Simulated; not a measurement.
## Levels of theory for In4As3N (ordering on zincblende)

All numbers come from a plane-wave code. No magnetic order and no zero-point or thermal motion; the cell was built from a prototype and may be hypothetical.

Structure: an ordered 8-atom cell of In4As3N on the zincblende lattice (Pmm2), at its r2SCAN minimum. It is orthorhombic, Pmm2 (No. 25); conventional cell a = 4.115 Å, b = 8.326 Å, c = 5.753 Å, 24.64 Å³ an atom. Around N lie 4 In at 2.20–2.32 Å; around In lie 2 N at 2.32 Å and 2 As at 2.63 Å; around As lie 4 In at 2.59–2.63 Å; around In lie 1 N at 2.20 Å and 3 As at 2.61–2.69 Å; around As lie 4 In at 2.61–2.69 Å; around In lie 4 As at 2.59–2.61 Å.

```cif
data_structure
_symmetry_space_group_name_H-M 'Pmm2'
_symmetry_Int_Tables_number 25
_cell_length_a 4.1150
_cell_length_b 8.3261
_cell_length_c 5.7535
_cell_angle_alpha 90.000
_cell_angle_beta 90.000
_cell_angle_gamma 90.000
_cell_volume 197.13
loop_
_atom_site_label
_atom_site_type_symbol
_atom_site_symmetry_multiplicity
_atom_site_Wyckoff_symbol
_atom_site_fract_x
_atom_site_fract_y
_atom_site_fract_z
_atom_site_occupancy
N1 N 1 a 0.00000 0.00000 0.00326 1
In1 In 1 c 0.50000 0.00000 0.81710 1
As1 As 2 h 0.50000 0.77060 0.50230 1
In2 In 2 g 0.00000 0.78447 0.22378 1
As2 As 1 b 0.00000 0.50000 0.00308 1
In3 In 1 d 0.50000 0.50000 0.72438 1
```

Relaxed lattice by functional, symmetry kept:

| functional | k mesh | a (Å) | b (Å) | c (Å) | volume (Å³/atom) |
| --- | --- | --- | --- | --- | --- |
| PBE | 6×4×4 | 4.162 | 8.419 | 5.834 | 25.55 |
| r2SCAN | 6×4×4 | 4.115 | 8.326 | 5.753 | 24.64 |

Gaps on the r2SCAN cell, each the least over its mesh and the special points:
```tsv
level	k mesh	gap (eV)	kind	edges	least direct gap (eV)	rough cost
PBE	6×4×4	none (overlap 0.12)	–	–	–	110 core-seconds
PBE+SOC	6×4×4	none (overlap 0.06)	–	–	–	8 core-minutes
r2SCAN	6×4×4	none (overlap 0.07)	–	–	–	90 core-seconds
```
All runs use a smearing of 0.02 eV.
Wave cutoffs: 420 eV, 500 eV (r2SCAN).
Points off the special ones are mesh points or PBE's searched band edges, reused at the other levels.
Costs come from shared machines and give only the order; PBE's includes the band path. The runs had 4 threads of Arm Neoverse V2, on a shared host.

r2SCAN gives no gap: the lowest nominally empty band dips 0.07 eV below the top of the last filled one (its bottom at Γ–Z (0.20 of the way from Γ), the top at Y), so the cell is a metal or semimetal at this level. PBE+SOC gives no gap: the lowest nominally empty band dips 0.06 eV below the top of the last filled one (its bottom at Γ–Z (0.20 of the way from Γ), the top at Y), so the cell is a metal or semimetal at this level.

No level opens a gap, but no hybrid is among them, and semilocal functionals can close a real gap.

Only the levels marked +SOC include spin-orbit coupling.
